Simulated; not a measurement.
All numbers below come from an electronic-structure code, DFT PBE, scalar-relativistic, plane waves, PAW. Settings: cutoff 420 eV, Γ-centred meshes spaced at most about 0.3 Å⁻¹, and about 0.25 Å⁻¹ or finer for metals (2π included), Gaussian smearing. No spin polarisation.

These are static total energies at zero pressure.

Two forms of CdHg2S3 were relaxed alike.

A. Space group C2 (No. 5), monoclinic, a = 7.010 Å, b = 4.649 Å, c = 9.789 Å, β = 96.1°. Around Cd lie 4 S at 2.56–2.64 Å; Hg is surrounded by 2 S at 2.37–2.38 Å; S on a site of symmetry 1 is surrounded by 1 Hg at 2.37 Å and 2 Cd at 2.56–2.64 Å; around S on a site of symmetry 2 lie 2 Hg at 2.38 Å.

B. Space group P3m1 (No. 156), trigonal, a = 4.224 Å, c = 10.327 Å. Around Cd lie 4 S at 2.57 Å; around Hg on its first site lie 4 S at 2.59 Å; Hg on its second site has 4 S at 2.59–2.60 Å; S on its first site has 4 Hg at 2.59 Å; S on its second site is surrounded by 3 Cd at 2.57 Å and 1 Hg at 2.60 Å; 1 more site not described.

Question: Which form is favoured at zero pressure, and by what margin per atom?

Answer: B is lower, by 26 meV/atom. A has space group C2 (No. 5), 26.4 Å³/atom and a gap of 1.44 eV on its mesh; B has Cd and Hg ordered on zinc blende sites, space group P3m1 (No. 156), 26.6 Å³/atom and no gap. Counting S atoms around Cd and Hg (those within 1.25 times the shortest such distance or 1.15 times the sum of covalent radii, 1.27 where that leaves under three), A has Cd 4, Hg 2 and B has Cd 4, Hg 4. Both come from invented guesses.

The k mesh leaves some 4 meV/atom of noise in the energy of each metallic cell. These runs have no spin–orbit coupling, which can matter for Hg. Kohn–Sham gaps at this level usually fall short of measured ones. The missing spin–orbit coupling can work the other way here. Cells relaxed within their symmetry can be saddle points.
